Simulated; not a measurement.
**Vibrational response of Pr3In**

The calculation used DFT PBE, scalar-relativistic, plane waves, PAW, and for the lanthanide a 4f-in-core norm-conserving potential. Plane waves to 660 eV; Γ-centred k mesh 8×8×8; Gaussian smearing of 0.10 eV. No spin polarisation. Phonons by linear response, acoustic sum rule imposed.

Equilibrium structure at this level:
```
Pr In
1.0
     5.02670    0.00000    0.00000
     0.00000    5.02670    0.00000
     0.00000    0.00000    5.02670
Pr In
3 1
Direct
  0.50000 0.00000 0.00000
  0.00000 0.50000 0.00000
  0.00000 0.00000 0.50000
  0.50000 0.50000 0.50000
```

The cell has the Cu3Au (L1_2) type, in a space group that the part of the Crystallography Open Database at hand lists for this formula; it was reached from a generator's guess. In a metal, frequencies depend on the k mesh and the smearing, soft modes most.

(1) Is this structure stable against zone-centre distortions?

(2) List the optical modes at Γ (i marks imaginary ones).

## Answers

(1) Yes, at Γ: no optical mode is imaginary. Strains and other wave vectors aren't tested by this run.

(2)
```tsv
frequency (cm⁻¹)	degeneracy
55	3
88	3
123	3
```

The lanthanide is trivalent by construction, without f bands, f moments or other valences.

The PBE phonon run behind this took 2.1 min on 3 threads of Arm Neoverse V2, with a peak memory of 2.9 GiB. Launch command: `dft run input.yaml --threads 3 --pin off --max-ram 8448MiB --backend cpu --events-out ev --progress --plain --runs-dir out`. The host was shared, and the program was a development build.
